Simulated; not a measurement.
CsBr in the rocksalt structure, relaxed with r2SCAN: the symmetry is Fm-3m (No. 225, cubic); a = 7.314 Å in the conventional setting, 48.91 Å³ an atom. Around Cs lie 6 Br at 3.66 Å; around Br lie 6 Cs at 3.66 Å. One-shot G0W0@r2SCAN on a 4×4×4 mesh (contour deformation, no spin-orbit coupling), from an r2SCAN gap of 4.908 eV over the mesh points (the G0W0 gap is direct on the mesh); the number N of bands summed and the screening cutoff rise together. Values at 0 K without nuclear motion; spin polarisation is off, and the phase may be a hypothetical one.

| N | cutoff (eV) | 1000/N | G0W0 gap (eV) |
| --- | --- | --- | --- |
| 230 | 100 | 4.348 | 6.885 |
| 544 | 180 | 1.838 | 7.052 |

Q: Lay a straight line in 1000/N through these rows.

A: The slope is -0.0665 eV per unit of 1000/N and the intercept 7.174 eV.

Q: Predict the gap at N = 1048 (260 eV).

A: 7.174 + (-0.0665) × 0.954 = 7.111 eV; the run gives 7.107 eV, -0.004 eV from the line.

Q: With that run's result added, what limit do the last two rows suggest?

A: Their slope is (7.107 − 7.052)/(0.954 − 1.838) = -0.0622, which meets 1/N = 0 at 7.17 eV, against 7.174 eV from the first line. The two lines nearly agree; the k mesh isn't extrapolated.

The runs are scalar-relativistic, without spin-orbit coupling.

Cost: 3 timed runs behind this (inputs of 2 atoms) took 32 to 51 s of wall time each, on one NVIDIA H100 GPU, with 2 threads of AMD EPYC 7R13 (Zen 3). The hosts were shared with other jobs. The program was a development build.
